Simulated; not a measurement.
Relaxed sheet of LuBrO:

```xyz
6
Lattice="3.7518 0.0000 0.0000 0.0000 3.7518 0.0000 0.0000 0.0000 34.0000" Properties=species:S:1:pos:R:3 pbc="T T F"
Lu    0.0000    1.8759   18.1190
Lu    1.8759    0.0000   15.8810
O     0.0000    0.0000   17.0000
O     1.8759    1.8759   17.0000
Br    1.8759    0.0000   19.7875
Br    0.0000    1.8759   14.2125
```

Method: DFT PBE+D3(BJ), scalar-relativistic, plane waves, PAW. Plane waves to 420 eV, a k mesh through Γ of 6×6×1 on the computed 6-atom cell and Gaussian smearing (0.02 eV); no spin polarisation. No periodic images along c.

Atoms relax at each strain; gaps are the least on the k mesh and, where one was run, the band path; stress is positive in compression. Unstrained, the thickness is 5.575 Å; its gap was read on the k mesh alone and doesn't compare with the rows, so it is left out.

Under biaxial strain:

```
strain (%)  ΔE (meV/cell)  σxx (N/m)  σyy (N/m)      gap  thickness (Å)
        -4          231.9       7.25       7.25  4.45 eV          5.741
        -2           54.6       3.29       3.29  4.44 eV          5.655
        +2              ?          ?          ?        ?              ?
        +4          191.4      -4.92      -4.92  4.27 eV          5.413
        +7          533.8      -7.20      -7.20  3.96 eV          5.273
```

Problem. Fill in the missing row.

Solution. ΔE (meV/cell): 51.1, σxx (N/m): -2.75, σyy (N/m): -2.75, gap: 4.35 eV, thickness (Å): 5.495.

Spin-orbit coupling is left out, which matters for the bands of heavy elements. The sheet is a generated trial structure of the MOX type, which may not exist.

The stresses at ±2 % give slopes of 151 (xx) and 151 N/m (yy), which are C11 + C12 and C22 + C12 of the sheet. The energy agrees: (ΔE₊ + ΔE₋)/(ε²·A) with A = 14.08 Å² is 301 N/m, against their sum of 302 N/m.

Wall time of the runs with 6 atoms in the input, where recorded: PBE+D3(BJ) cell relaxation, 9.9 s; PBE+D3(BJ) relaxation (5 runs), 23 to 26 s each. They ran on 4 threads of Arm Neoverse V2. Launch command: `dft run input.yaml --threads 4 --pin off --max-ram 10240MiB --backend cpu --events-out ev --progress --plain --runs-dir out`. Each time covers all that its run computed. The hosts were shared with other jobs. The program was a development build.
